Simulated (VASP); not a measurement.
# MoS₂: convergence, band structure

MoS₂, sheet, 3 atoms in the cell. RevPBE; PAW potentials Mo_sv, S (PBE set). VASP 6.6.1.

Wanted: band energies at the path's corners within 0.02 eV; gap on the path within 0.01 eV.

What the run is for: bands; Route: KPOINTS_OPT.

Band energies at the path's corners: the two highest filled and two next bands alone, counted from the valence top.

POSCAR:
```
MoS2
1.0
    3.1690000000      0.0000000000      0.0000000000
   -1.5845000000     -2.7444345046      0.0000000000
    0.0000000000      0.0000000000    -19.1302960000
Mo S
1 2
Direct
    0.0000000000      1.0000000000      0.5000000000
    0.3333333334      0.6666666666      0.5818151481
    0.3333333334      0.6666666666      0.4181848519
```

The series start from Plane-wave cutoff (eV): 300; k-point mesh: 7 × 7 × 1; k points a path segment: 12; Aspherical gradient terms in the spheres (LASPH): yes; Highest l that the mixer handles (LMAXMIX): 4; Electronic threshold (eV): 1e-6. Each series keeps the choices made before it, and each single choice may use up half of a tolerance.

## Plane-wave cutoff (eV)

| Plane-wave cutoff (eV) | Band energies at the path's corners, largest deviation (eV) | Gap on the path (eV) |
|---|---|---|
| 210 | 0.017 | 1.723 |
| 260 | 0.012 | 1.729 |
| 300 | 0.005 | 1.729 |
| 340 | 0.002 | 1.729 |
| 420 | 0.000 | 1.729 |
| 520 (reference) | 0.000 | 1.729 |

Chosen: 300, the loosest value from which every tighter one stays within half of the tolerance.

## k-point mesh

| k-point mesh | Band energies at the path's corners, largest deviation (eV) | Gap on the path (eV) |
|---|---|---|
| 3 × 3 × 1 | 0.093 | 1.694 |
| 4 × 4 × 1 | 0.009 | 1.733 |
| 5 × 5 × 1 | 0.003 | 1.728 |
| 7 × 7 × 1 | 0.001 | 1.729 |
| 8 × 8 × 1 | 0.000 | 1.728 |
| 10 × 10 × 1 | 0.000 | 1.729 |
| 13 × 13 × 1 (reference) | 0.000 | 1.729 |

Chosen: 4 × 4 × 1.

## k points a path segment

| k points a path segment | Band energies at the path's corners, largest deviation (eV) | Gap on the path (eV) |
|---|---|---|
| 5 | 0.000 | 1.733 |
| 8 | 0.000 | 1.733 |
| 12 | 0.000 | 1.733 |
| 20 | 0.000 | 1.733 |
| 32 (reference) | 0.000 | 1.733 |

Chosen: 5.

## Aspherical gradient terms in the spheres (LASPH)

| Aspherical gradient terms in the spheres (LASPH) | Band energies at the path's corners, largest deviation (eV) | Gap on the path (eV) |
|---|---|---|
| yes | 0.000 | 1.733 |
| no | 0.011 | 1.735 |

Chosen: yes.

## Highest l that the mixer handles (LMAXMIX)

| Highest l that the mixer handles (LMAXMIX) | Band energies at the path's corners, largest deviation (eV) | Gap on the path (eV) |
|---|---|---|
| 4 | 0.000 | 1.733 |
| 2 | 0.000 | 1.733 |
| 6 | 0.000 | 1.733 |

Chosen: 4.

## Electronic threshold (eV)

| Electronic threshold (eV) | Band energies at the path's corners, largest deviation (eV) | Gap on the path (eV) |
|---|---|---|
| 0.001 | 0.005 | 1.733 |
| 0.0001 | 0.002 | 1.733 |
| 1e-5 | 0.000 | 1.733 |
| 1e-6 | 0.000 | 1.733 |
| 1e-7 (reference) | 0.000 | 1.733 |

Chosen: 0.001.

## All choices together

| Input | Band energies at the path's corners, largest deviation (eV) | Gap on the path (eV) |
|---|---|---|
| the program's defaults (naive) | 0.008 | 1.722 |
| chosen settings | 0.009 | 1.733 |
| reference settings throughout | 0.000 | 1.729 |

The tolerance is met.

## The input

INCAR:
```
SYSTEM = MoS2
ALGO = Normal
DIPOL = 0.5 0.5 0.500
EDIFF = 0.001
EFERMI = MIDGAP
ENCUT = 300
GGA = RE
GGA_COMPAT = .False.
IDIPOL = 3
ISMEAR = 0
LASPH = .True.
LCHARG = .False.
LDIPOL = .True.
LMAXMIX = 4
LREAL = .False.
LWAVE = .False.
NBANDS = 26
NELM = 120
NELMDL = -8
PREC = Accurate
SIGMA = 0.03
```

KPOINTS:
```
Automatic mesh
0
Gamma
  4 4 1
  0 0 0
```

KPOINTS_OPT:
```
path GMKGALHA,LM,KH
5
line-mode
reciprocal
 0.0000000000  0.0000000000  0.0000000000  G
 0.5000000000  0.0000000000  0.0000000000  M

 0.5000000000  0.0000000000  0.0000000000  M
 0.3333333333  0.3333333333  0.0000000000  K

 0.3333333333  0.3333333333  0.0000000000  K
 0.0000000000  0.0000000000  0.0000000000  G

 0.0000000000  0.0000000000  0.0000000000  G
 0.0000000000  0.0000000000  0.5000000000  A

 0.0000000000  0.0000000000  0.5000000000  A
 0.5000000000  0.0000000000  0.5000000000  L

 0.5000000000  0.0000000000  0.5000000000  L
 0.3333333333  0.3333333333  0.5000000000  H

 0.3333333333  0.3333333333  0.5000000000  H
 0.0000000000  0.0000000000  0.5000000000  A

 0.5000000000  0.0000000000  0.5000000000  L
 0.5000000000  0.0000000000  0.0000000000  M

 0.3333333333  0.3333333333  0.0000000000  K
 0.3333333333  0.3333333333  0.5000000000  H
```

Commands:
```
cat potpaw_PBE.64/Mo_sv/POTCAR potpaw_PBE.64/S/POTCAR > POTCAR
mpirun -np 1 vasp_std > vasp.out
```

The naive input happens to agree within the tolerance here, in 19 s.

Limits: revPBE gaps are mostly well below measured ones; the sheet's bonds weren't relaxed; path segments along the third axis mean nothing for it; 5 points a segment give these numbers, but are too few to draw the bands.

The chosen input took VASP 6.6.1 25 s on 1 core (Intel Xeon Platinum 8488C (Sapphire Rapids)), a shared host.
